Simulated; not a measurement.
Free-standing sheet of LaTeBr:

```
CELL_PARAMETERS angstrom
4.32676 0.00000 0.00000
-2.16338 3.74708 0.00000
0.00000 0.00000 32.00000
ATOMIC_POSITIONS crystal
La 0.00000 0.00000 0.50115
Te 0.33333 0.66667 0.55881
Br 0.33333 0.66667 0.44004
```

Computed with DFT PBE+D3(BJ), scalar-relativistic, plane waves, PAW. Cutoff 420 eV; k points 9×9×1 on the computed 3-atom cell (Γ-centred); Gaussian smearing, width 0.02 eV; no spin polarisation. No periodic images along c.

Without a field its gap is 1.84 eV.

Question: An external electric field is applied along +c with the atoms held. How do the gap, the energy and the largest force respond?

Answer: 
| field (V/Å) | gap | ΔE (meV/cell) | largest force (eV/Å) |
| --- | --- | --- | --- |
| -0.20 | 1.86 eV | -22.3 | 0.091 |
| +0.10 | 1.82 eV | 3.7 | 0.043 |
| +0.20 | 1.81 eV | 2.4 | 0.087 |
| +0.35 | 1.80 eV | -8.8 | 0.152 |

All gaps are read on the mesh alone.

Spin-orbit coupling is left out, which matters for the bands of heavy elements. Empty f levels come out too low without a Hubbard U and can form the conduction band's edge or flat bands above it. The sheet is a generated trial structure of the 1H type, which may not exist. An odd k mesh misses the midpoints of the zone's edges, so a slab's gap and band edges read on it can be off.

The energies follow ΔE = −p·F − ½·α·F² with |p| = 0.062 e·Å and α = 0.496 e·Å²/V a cell (7.1 Å³ as a polarisability volume), for clamped atoms.

Wall time of the runs with 3 atoms in the input: PBE+D3(BJ) single point (4 runs), 18 to 20 s each; PBE+D3(BJ) cell relaxation, 22 s. They ran on 2 threads of Arm Neoverse V1. Launch command: `dft run input.yaml --threads 2 --pin off --max-ram 5632MiB --backend cpu --events-out ev --progress --plain --runs-dir out`. The times give a sense of scale, and aren't a controlled comparison. The hosts were shared, and the program was a development build.
